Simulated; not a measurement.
**ZnPd, a known structure type with other elements, at an estimated volume**

```
CELL_PARAMETERS angstrom
2.72254 0.00000 0.00000
0.00000 2.72254 0.00000
0.00000 0.00000 3.26513
ATOMIC_POSITIONS crystal
Zn 0.00000 0.00000 0.00000
Pd 0.50000 0.50000 0.50000
```

The numbers come from plane-wave PAW DFT: r2SCAN, no spin polarisation, 500 eV, 12×12×10 Γ-centred k points, fermi-dirac occupations (width 0.1 eV). Nothing was relaxed.

Formation energy: -0.43 eV an atom against the elements' usual phases (free molecules for gases, crystals otherwise, with no correction for O₂ or N₂), so it is bound against them; other compounds may still compete. Relaxing would lower it.
Electronic structure: It is a metal, with about 0.36 states/eV a cell as the mean within 0.25 eV of the Fermi level.
Stress: The pressure is 32.5 GPa (compression positive), so with the atoms held at these fractions the cell would first expand. The principal stresses 30.3, 33.6, 33.6 GPa differ, so its shape would change too.
Contacts: Zn–Pd at 2.52 Å: least valence density 0.35 e/Å³ and ELF 0.21 there. Zn–Zn at 2.72 Å: least valence density 0.23 e/Å³ and ELF 0.26 there. Pd–Pd at 2.72 Å: least valence density 0.34 e/Å³ and ELF 0.23 there. Both are smooth PAW fields, read partly inside the augmentation spheres.
Charges: Bader charges in e: Zn +0.48, Pd -0.48. In the mean Zn gives up most and Pd takes most.

Origin: a known structure type with other elements, at an estimated volume, so it need not be a known compound. Caveats: atoms or cell far from equilibrium.

Cost: the run behind this (2 atoms in its input) took 28 s of wall time on one thread (processor not recorded). The program was a development build.
